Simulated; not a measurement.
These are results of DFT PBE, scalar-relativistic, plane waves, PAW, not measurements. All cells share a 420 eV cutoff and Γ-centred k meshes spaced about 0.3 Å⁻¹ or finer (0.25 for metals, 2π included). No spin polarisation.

These are static total energies at zero pressure.

Compare these two cells of Si3Bi2Te2, each relaxed at this level.

A. Space group P-6m2 (No. 187), hexagonal, a = 4.148 Å, c = 13.462 Å. Si on a site of symmetry 3m has 1 Si at 2.31 Å and 3 Bi at 2.74 Å; Si on a site of symmetry -6m2 is surrounded by 6 Te at 2.95 Å; Bi has 3 Si at 2.74 Å and 3 Te at 3.47 Å; around Te lie 3 Si at 2.95 Å, 1 Te at 3.45 Å and 3 Bi at 3.47 Å.

B. Space group R-3m (No. 166), trigonal, a = 3.823 Å, c = 42.945 Å. Si on a site of symmetry -3m has 6 Te at 2.74 Å; Si on a site of symmetry 3m has 3 Si at 2.49 Å and 3 Bi at 2.94 Å; Bi has 3 Si at 2.94 Å; Te is surrounded by 3 Si at 2.74 Å.

Task: Which would you expect to be lower, and how large is the difference?

Result: B is lower, by 94 meV/atom. A has space group P-6m2 (No. 187), 28.7 Å³/atom and no gap on its mesh; B has space group R-3m (No. 166), 25.9 Å³/atom and no gap. Counting Bi or Si atoms around Te (for each partner element, those within 1.25 times its shortest distance or 1.15 times the sum of covalent radii, where it is the nearest in units of that sum or under 1.3; the shortest distance is added where it exceeds 1.18 times the sum of covalent radii), A has Te 6 from 3.0 Å and B has Te 3. A holds Si–Si pairs (shortest 2.31 Å); B holds Si–Si nets (shortest 2.49 Å). Even the lower one lies +0.20 eV/atom against the reference forms of the elements (uncorrected), so neither is stable at this level. Both come from trial cells of a structure search, whose lowest cell (P-3m1, 30.1 Å³/atom) lies 17 meV/atom below the lower of the two.

No dispersion correction is applied, so the spacing and binding between layers, chains or molecules are poorly described (R-3m), and this can change margins and order among such cells. These runs have no spin–orbit coupling, which can matter for Bi and Te. Cells relaxed within their symmetry can be saddle points. Some candidate types were left out of the draw beforehand, so a known form may be missing.

Cost: 3 of the runs behind this (PBE cell relaxation; inputs of 7 atoms) needed 2.6 to 13 min of wall time each, on one thread of Intel Xeon Platinum 8488C (Sapphire Rapids). Launch command: `dft run input.yaml --threads 1 --pin off --max-ram 2560MiB --backend cpu --events-out ev --progress --plain --runs-dir out`. The hosts were shared, and the program was a development build.
